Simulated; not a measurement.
An input:

```yaml
crystal:
  lattice:
    - [2.7505001182, 0.0, 0.0]
    - [-1.3752500591, 2.3820029755, 0.0]
    - [0.0, 0.0, 4.4915666931]
  atoms:
    - { symbol: Pd, position: [0.3333333333, 0.6666666667, 0.25], spin: 0.5 }
    - { symbol: Pd, position: [0.6666666667, 0.3333333333, 0.75], spin: -0.5 }
hamiltonian:
  xc: revpbe
  pseudopotentials:
    kind: paw
    paw:
      Pd: "pseudopotentials/Pd.paw"
basis:
  ecutwfc: 420
  fft_grid_basis: typed
kpoints:
  mp_grid: { grid: [13, 13, 7], shift: [0, 0, 0] }
magnetization:
  spin_polarized: true
scf:
  occupations: { method: fermi_dirac, width: 0.05 }
relax:
  max_steps: 60
  f_tol: 0.01
  cell: {}
```

and its output:

```
Engine: dft, aarch64-unknown-linux-gnu
Pseudopotentials: kind: paw
Pseudopotential: Pd, paw, valence charge 18, recommended cutoff 420 eV (normal) 
Functional definition: revPBE
  parameter kappa = 1.245
  parameter beta = 0.06672455060314922
  exchange = pbe_x(kappa = kappa, mu = beta*pi^2/3)
  correlation = pbe_c(beta = beta)
Crystal: 2 atoms, lattice volume = 29.427 Å³
Basis set: ecut = 420 eV, 573 PW (Γ), exchange–correlation on 40×40×64 points (8 copies of the dense FFT grid, shifted against one another)
Bands: 23, of which v1, the nominal top of the filled ones, is band 18 counted from 1 (17 counted from 0)
Symmetry: 12 space group operations
Space group: P-6m2 (ITA 187), of the structure as read, at distance tolerance 3.1e-5 Å
Magnetic group: BNS 194.267 (UNI 1497), of the structure as read, at distance tolerance 3.1e-5 Å
k-points: 84 of 1183 (time reversal used)
Non-local potential: Pd, projectors of the file, l = 0: 2, l = 1: 2, l = 2: 2, l = 3: 1
PAW form: soft (Blöchl's): semilocal exchange-correlation on the pseudo side does not see the compensation charge
PAW frozen core: Pd, regenerated for the run's functional, and the local potential with it (the file was generated under x = pbe(κ = 0.804, μ = 0.2195149727645171), c = pbe(β = 0.06672455060314922))
PAW one-centre angular grid: Pd, 590 points (default); XC on 64 Gauss nodes
Initial density: superposition of atomic densities (chi_scale 0.1, normalization cell)
Starting moments: Σ|m| = 1 μB on 2 of 2 sites
Starting magnetic order: antiferromagnet; an inversion exchanges its spin sublattices: spin-degenerate at every k-point
Initial wavefunctions: pseudopotential atomic-orbital guess
Functional: x = revpbe(κ = 1.245, μ = 0.2195149727645171), c = pbe(β = 0.06672455060314922)
SCF iter   1: F=—  HF=-13958.114735 eV  |F-HF|=—  |Δ(HF+E_count)|=         —  Δρ=7.62e-2 (↑7.62e-2 ↓7.62e-2)  dr2=6.24e0  dr2_m=1.41e-1  M=-0.000 μB ∫|m|=0.380 μB  β_m=0.30  ethr=3.10e-3  ⟨swp⟩=5.2  Hψ=16640  notcnv=0
spin=Collinear: Kerker preconditioning applied to the charge; magnetization (m = ρ↑ − ρ↓) channel mixes plain (no charge-response kernel on spin).
SCF iter   2: F=—  HF=-13957.068729 eV  |F-HF|=—  |Δ(HF+E_count)|=    1.05e0  Δρ=4.68e-2 (↑4.68e-2 ↓4.68e-2)  dr2=2.20e0  dr2_m=8.59e-2  M=-0.000 μB ∫|m|=0.326 μB  β_m=0.30  ethr=3.10e-3  ⟨swp⟩=2.5  Hψ=7687  notcnv=0  defer=48
SCF iter   3: F=—  HF=-13956.538206 eV  |F-HF|=—  |Δ(HF+E_count)|=   5.31e-1  Δρ=2.01e-2 (↑2.01e-2 ↓2.01e-2)  dr2=9.30e-2  dr2_m=5.37e-2  M=0.000 μB ∫|m|=0.277 μB  β_m=0.30  ethr=3.10e-3  ⟨swp⟩=2.2  Hψ=6342  notcnv=0  defer=48
SCF iter   4: F=—  HF=-13956.555784 eV  |F-HF|=—  |Δ(HF+E_count)|=   1.76e-2  Δρ=1.17e-2 (↑1.17e-2 ↓1.17e-2)  dr2=7.61e-3  dr2_m=3.47e-2  M=-0.000 μB ∫|m|=0.237 μB  β_m=0.30  ethr=2.58e-4  ⟨swp⟩=2.0  Hψ=8648  notcnv=0  defer=72
...
SCF iter   8: F=—  HF=-13956.648847 eV  |F-HF|=—  |Δ(HF+E_count)|=  5.09e-11  Δρ=5.84e-7 (↑5.73e-7 ↓5.84e-7)  dr2=7.44e-14  dr2_m=9.65e-11  M=0.000 μB ∫|m|=0.000 μB  β_m=0.98  ethr=1.00e-12  ⟨swp⟩=4.0  Hψ=12448  notcnv=0
SCF iter   9: F=—  HF=-13956.648847 eV  |F-HF|=—  |Δ(HF+E_count)|=  1.18e-10  Δρ=4.96e-7 (↑4.65e-7 ↓4.96e-7)  dr2=6.86e-13  dr2_m=6.63e-11  M=0.000 μB ∫|m|=0.000 μB  β_m=0.99  ethr=1.00e-12  ⟨swp⟩=5.0  Hψ=14684  notcnv=0
SCF iter  10: F=-13956.648847 eV  HF=-13956.648847 eV  |F-HF|=1.82e-12  |Δ(HF+E_count)|=  2.18e-10  Δρ=2.06e-7 (↑2.06e-7 ↓1.70e-7)  dr2=6.52e-13  dr2_m=1.00e-11  M=0.000 μB ∫|m|=0.000 μB  ethr=1.00e-12  ⟨swp⟩=5.0  Hψ=15463  notcnv=0
the starting moments were not kept: the SCF closed with an absolute magnetisation of 7.6e-5 μB, where they sum to 1 μB in size (2 sites). That is at most 0.1 of that sum.
SCF 7 converged in 10 iterations: F = -13956.648847 eV  dr2 = 6.52e-13
relax step   7: F+E_penalty+E_count = -13956.64884739 eV  Δ(F+E_penalty+E_count) = -6.732e-4 eV  max|allowed force component| = 1.850e-17 eV/Å  Δτ_max = 0.0000 Å  P = -0.031 GPa  Ω = 31.456 Å³  stress off target by 3.30e-2 GPa  SCF on the basis re-selected at this cell (its energy is not comparable with the rows above)  (10 SCF iters)
basis re-selected at this cell: Δ(F+E_penalty+E_count) = -6.732e-4 eV, ΔP = -0.033 GPa vs the last step (what re-selecting the basis moved, of the pressure what is left beyond the Pulay correction that the steps carried, after the strain that the cell walked since its last selection, with what the two solves' SCF thresholds leave and, on support functions, any second-order correction that the steps lacked; it is no measure of the basis error at this ecutwfc). This SCF's stress stands 3.30e-2 GPa from its target on what of the cell is left free (relax.cell.stress_tol is 5.00e-2 GPa) and its largest allowed force component is 1.85e-17 eV/Å (relax.f_tol is 1.00e-2 eV/Å): within both
SCF converged after 10 iterations
Magnetization: 0.0001 μB (18.0000 up, 18.0000 down)
Absolute magnetization: 0.0001 μB (∫|ρ↑−ρ↓|, with the PAW one-centre terms)
Spin contamination: 0.0000 ħ² per cell (⟨S²⟩ above its minimum at these occupations)
Per-site moments (μB) at R_I (Å): [(3.716034601766706e-5, 1.149302814007742), (3.6758010265093215e-5, 1.149302814007742)]
Free energy (F): -13956.648847 eV
Harris-Foulkes:  -13956.648847 eV  (|F-HF|=1.82e-12)
Internal energy: -13956.606598 eV  (E = F + TS)
E sigma→0 (E₀):  -13956.627723 eV
Entropy (-TS):   -0.042249 eV (-21.125 meV/atom)
Fermi energy:    18.257355 eV
--- Per-component energies (eV) ---
  E_band       = -320.620577
  E_kinetic    = 1025.937062
  E_local      = -3680.378442  (includes V_loc(G=0)·N_el)
  E_nonlocal   = 433.609172
  E_hartree    = 1490.228716
  E_xc         = -336.792535
  E_vxc        = -421.973991  (∫ρ·V_xc dr)
  E_paw        = -7511.500825  (= ΣΔE_a)
  E_vpaw       = -658.272185  (= ΣTr[D̂ρ^β])
  E_aug_tail   = 0.000419  (compensation charges beyond the density's cutoff)
  E_ewald      = -5377.553842
  E_core_change = -0.156323  (= ΣΔE_core)
  E_smearing   = -0.042249  (= −TS)
  E_closure    = 0.000000  (closes the sum)
  Σ components = -13956.648847   (vs F -13956.648847, Δ=0.00e0)
--- Forces (eV/Å), atoms counted from 1 ---
  atom   1  Pd     0.00000000    -0.00000000     0.00000000
  atom   2  Pd     0.00000000     0.00000000    -0.00000000
  max |Σ_I F_I| component: 1.85e-17 eV/Å
--- Stress (GPa, compression-positive) ---
       -0.032966       0.000000       0.000000
        0.000000      -0.032966       0.000000
        0.000000       0.000000      -0.027625
  P = ⅓ Tr σ = -0.0312 GPa (-0.312 kbar)
--- Relaxed structure (6 steps of the walk, 6 accepted, 1 SCFs on fresh bases) ---
  F+E_penalty+E_count = -13956.64884739 eV   max|allowed force component| = 1.850e-17 eV/Å   (the final SCF, on the basis selected at the relaxed cell)
  cell:  # Å, volume = 31.4559 Å³
    - [2.7861886400187688, -1.0981159191710429e-32, 5.719353745682515e-34]
    - [-1.3930943200093844, 2.41291014199187, 2.4108963377329113e-18]
    - [9.33970466681231e-34, 4.546048767577874e-18, 4.67897033942248]
  atoms:
    - { symbol: Pd, position: [0.3333333333333333, 0.6666666666666666, 0.25] }
    - { symbol: Pd, position: [0.6666666666666665, 0.33333333333333326, 0.75] }
```

Timing: the revPBE relaxation behind this (2 atoms in its input) took 36 s on 2 threads (processor not recorded). The program was a development build.
